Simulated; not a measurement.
Computed with an electronic-structure code, DFT PBE, scalar-relativistic, plane waves, PAW. All cells share a 420 eV cutoff and Γ-centred k meshes spaced at most about 0.3 Å⁻¹ (about 0.25 or finer for metals, 2π included). Spin is collinear in cells that carry moments; the others ran without spin or lost their moments.

Temperature and zero-point effects are left out.

Two forms of ZrGa2Se2 were relaxed alike.

A. (no moments) Space group P6/mmm (No. 191), hexagonal, a = 4.904 Å, c = 5.514 Å. Zr is surrounded by 6 Se at 2.83 Å; around Ga lie 2 Se at 2.76 Å and 3 Ga at 2.83 Å; Se is surrounded by 2 Ga at 2.76 Å, 3 Zr at 2.83 Å and 3 Se at 2.83 Å.

B. (parallel moments up to 0.4 μB) Space group I4/mmm (No. 139), tetragonal, a = 5.238 Å, c = 7.810 Å. Around Zr lie 2 Ga at 2.71 Å and 8 Se at 3.27 Å; Ga has 1 Ga at 2.39 Å, 1 Zr at 2.71 Å and 4 Se at 2.73 Å; Se is surrounded by 4 Ga at 2.73 Å.

**Question.** Which is lower in energy, and by how much?

**Answer.** B is lower, by 19 meV/atom. A has space group P6/mmm (No. 191), 23.0 Å³/atom and no gap on its mesh; B has space group I4/mmm (No. 139), 21.4 Å³/atom and no gap. Counting Se atoms around Ga and Zr (those within 1.25 times the shortest such distance or 1.15 times the sum of covalent radii), A has Zr 6, Ga 2 and B has Zr 8, Ga 4. Their magnetic states differ too, which can make part of the margin. The denser one is the lower, and pressure would at first widen the difference. Both come from invented guesses. The lowest form computed isn't among them: it has space group P-3m1 (No. 164), 23.6 Å³/atom and lies 0.41 eV/atom below the best shown.

The k mesh leaves some 4 meV/atom of noise in the energy of each metallic cell. The magnetic state reached may not be the lowest. Cells relaxed within their symmetry can be saddle points. Some candidate types were left out of the draw beforehand, so a known form may be missing.
